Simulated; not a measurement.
An ordered 4-atom cell of RbAgBr2 on the rocksalt lattice (R-3m), relaxed with r2SCAN: 5 runs in a plane-wave code, each a calculation of independent-particle optics. The symmetry is R-3m (No. 166, trigonal); conventional cell a = 4.441 Å, c = 21.960 Å, 31.26 Å³ an atom. Around Rb lie 6 Br at 3.37 Å; around Ag lie 6 Br at 2.95 Å; around Br lie 3 Ag at 2.95 Å and 3 Rb at 3.37 Å. Note: simulated data, non-magnetic, for a generated structure that need not be the stable one.

```yaml
crystal:
  lattice:
    - [2.22068, 1.28211, 7.31998]
    - [-2.22068, 1.28211, 7.31998]
    - [0.00000, -2.56422, 7.31998]
  atoms:
    - { symbol: Rb, position: [0.00000, 0.00000, 0.00000] }
    - { symbol: Ag, position: [0.50000, 0.50000, 0.50000] }
    - { symbol: Br, position: [0.23351, 0.23351, 0.23351] }
    - { symbol: Br, position: [0.76649, 0.76649, 0.76649] }
```

On meshes this coarse, single peaks can be features of the mesh. No local fields, no excitons; the zone sum runs over the cells of the mesh, and ε∞ includes the bands left out of the spectrum. Up to four peaks are listed, those above 15 % of the tallest and inside the complete range; the four can differ from row to row. Rows marked drawn have settings drawn at random (some not listed).

```
functional  k mesh  broadening (eV)    scissors (eV)  range (eV)  settings  direct gap on the mesh before scissors (eV)  ε∞ xx  ε∞ yy  ε∞ zz  complete up to (eV)  tallest peaks of mean ε₂ (eV)
    r2SCAN   6×6×6              0.1             0.00        0–14    chosen                                         2.86   3.66   3.66   3.51                 14.0            6.20 6.45 6.75 9.10
       PBE   6×6×6              0.1  1.37 (to HSE06)        0–14    chosen                                         2.30   3.59   3.59   3.45                 14.0            6.80 7.25 8.30 9.80
    r2SCAN   4×4×4             0.03             1.00      0.5–20     drawn                                         2.86   3.37   3.37   3.25                 20.0           7.40 7.80 8.40 10.20
    r2SCAN   4×4×4             0.15             0.30        0–10     drawn                                         2.86   3.57   3.57   3.42                 10.0            6.70 7.05 7.75 9.40
```

Task: Estimate from these rows what the further settings give.
```tsv
functional	k mesh	broadening (eV)	scissors (eV)	range (eV)	settings
PBE	6×6×6	0.1	0.00	0–14	chosen
```

Result:
```
functional  k mesh  broadening (eV)  scissors (eV)  range (eV)  settings  direct gap on the mesh before scissors (eV)  ε∞ xx  ε∞ yy  ε∞ zz  complete up to (eV)  tallest peaks of mean ε₂ (eV)
       PBE   6×6×6              0.1           0.00        0–14    chosen                                         2.30   4.07   4.07   3.88                 14.0            5.45 5.90 6.90 8.45
```

The fundamental gap is indirect (2.19 eV with PBE on 6×6×6); the table holds the direct one. The two differ by only 0.11 eV.

The runs are scalar-relativistic, without spin-orbit coupling.

Timing: 5 timed runs behind this (inputs of 4 atoms) took 23 to 66 s of wall time each (median 39 s), on 4 threads of Arm Neoverse V2. Launch command: `dft run input.yaml --threads 4 --pin off --max-ram 3686MiB --backend cpu --events-out ev --progress --plain --runs-dir out`. The hosts were shared, and the program was a development build.
